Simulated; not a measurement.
Relaxing lead (diamond)

Computed with DFT, PBEsol, plane waves (420 eV) with PAW, scalar-relativistic. The PAW files were generated under PBE, with cores re-solved for the functional.

k-point mesh 8×8×8, Fermi-Dirac smearing 0.1 eV, no spin polarisation. Cell and atoms relax.

Starting structure:

```yaml
crystal:
  lattice:
    - [0.0, 3.4467278281, 3.4467278281]
    - [3.4467278281, 0.0, 3.4467278281]
    - [3.4467278281, 3.4467278281, 0.0]
  atoms:
    - { symbol: Pb, position: [0.125, 0.125, 0.125] }
    - { symbol: Pb, position: [0.875, 0.875, 0.875] }
hamiltonian:
  xc: pbesol
  pseudopotentials:
    kind: paw
    paw:
      Pb: "pseudopotentials/Pb.paw"
basis:
  ecutwfc: 420
  fft_grid_basis: typed
kpoints:
  mp_grid: { grid: [8, 8, 8], shift: [0, 0, 0] }
magnetization:
  spin_polarized: false
scf:
  occupations: { method: fermi_dirac, width: 0.1 }
relax:
  max_steps: 60
  f_tol: 0.01
  cell: {}
```

Task: What cell does the relaxation end in?

Result: Fd-3m with a = 6.913 Å; 41.29 Å³ per atom against 40.95 at the start (0.8 %).

Task: How much energy does the relaxation gain?

Result: 0.2 meV per atom.

Path of the relaxation (the plane waves are chosen anew near the end, which can shift the energy a little):

| step | E − E(final) (meV/atom) | V (Å³/atom) | P (GPa) | max force (eV/Å) |
| --- | --- | --- | --- | --- |
| 0 | 0.20 | 40.947 | 0.22 | 0.000 |
| 1 | 0.03 | 41.288 | -0.03 | 0.000 |
| 2 | 0.00 | 41.288 | -0.03 | 0.000 |

The PBEsol relaxation behind this (2 atoms in its input) took 3 s of wall time on 2 threads (processor not recorded). The program was a development build.
